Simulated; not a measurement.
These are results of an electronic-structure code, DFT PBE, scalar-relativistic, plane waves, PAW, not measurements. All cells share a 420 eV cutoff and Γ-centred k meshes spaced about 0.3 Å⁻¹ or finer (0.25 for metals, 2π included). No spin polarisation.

All energies are static (0 K, no zero-point motion).

Compare these two cells of Sn2GeTe4, each relaxed at this level.

A.

```
Sn Ge Te
1.0
     4.16171    0.00000    0.00000
    -2.08086    3.60415    0.00000
     0.00000    0.00000   14.97251
Sn Ge Te
2 1 4
Direct
  0.00000 0.00000 0.22374
  0.00000 0.00000 0.77626
  0.00000 0.00000 0.50000
  0.33333 0.66667 0.38903
  0.66667 0.33333 0.61098
  0.66667 0.33333 0.89184
  0.33333 0.66667 0.10816
```

B.

```
Sn Ge Te
1.0
     0.00000    6.27772    6.27772
     6.27772    0.00000    6.27772
     6.27772    6.27772    0.00000
Sn Ge Te
4 2 8
Direct
  0.12500 0.62500 0.12500
  0.12500 0.12500 0.62500
  0.62500 0.12500 0.12500
  0.12500 0.12500 0.12500
  0.50000 0.50000 0.50000
  0.75000 0.75000 0.75000
  0.87484 0.37505 0.37505
  0.37505 0.87484 0.37505
  0.37505 0.37505 0.87484
  0.37505 0.37505 0.37505
  0.87495 0.37516 0.87495
  0.87495 0.87495 0.37516
  0.87495 0.87495 0.87495
  0.37516 0.87495 0.87495
```

Problem. Which form is favoured at zero pressure, and by what margin per atom?

Solution. A is lower, by 16 meV/atom. A has space group P-3m1 (No. 164), 32.1 Å³/atom and no gap on its mesh; B has the spinel type, space group Fd-3m (No. 227), 35.3 Å³/atom and no gap. Counting Ge or Te atoms around Sn (for each partner element, those within 1.25 times its shortest distance or 1.15 times the sum of covalent radii, where it is the nearest in units of that sum or under 1.3; a plus sign parts groups by distance over the sum of covalent radii), A has Sn 3+3 and B has Sn 6. In A, around Sn lie 3 Te at 2.96 Å and 3 Te at 3.45 Å; Ge is surrounded by 6 Te at 2.92 Å; Te on its first site is surrounded by 3 Ge at 2.92 Å and 3 Sn at 3.45 Å; 1 more site not described. In B, around Sn lie 6 Te at 3.14 Å; around Ge lie 4 Te at 2.72 Å; around Te lie 1 Ge at 2.72 Å and 3 Sn at 3.14 Å. Both come from trial cells of a structure search, whose lowest cell (R-3m, 31.4 Å³/atom) lies 42 meV/atom below the lower of the two.

For metals, differences of a few meV/atom aren't resolved. Weakly bound directions are ill-defined at this level, which has no dispersion term (P-3m1), and this can change margins and order among such cells. These runs have no spin–orbit coupling, which can matter for Te. Cells relaxed within their symmetry can be saddle points. Some structure types and database cells were kept out of the candidates from the start, so a known form may be missing.

Run times: 3 of the runs behind this (PBE cell relaxation; inputs of 7 to 14 atoms) needed 3.4 to 20 min of wall time each, on one thread of Intel Xeon at 2.7 GHz. Launch command: `dft run input.yaml --threads 1 --pin off --max-ram 2560MiB --backend cpu --events-out ev --progress --plain --runs-dir out`. The hosts were shared, so the times are rough. The program was a development build.
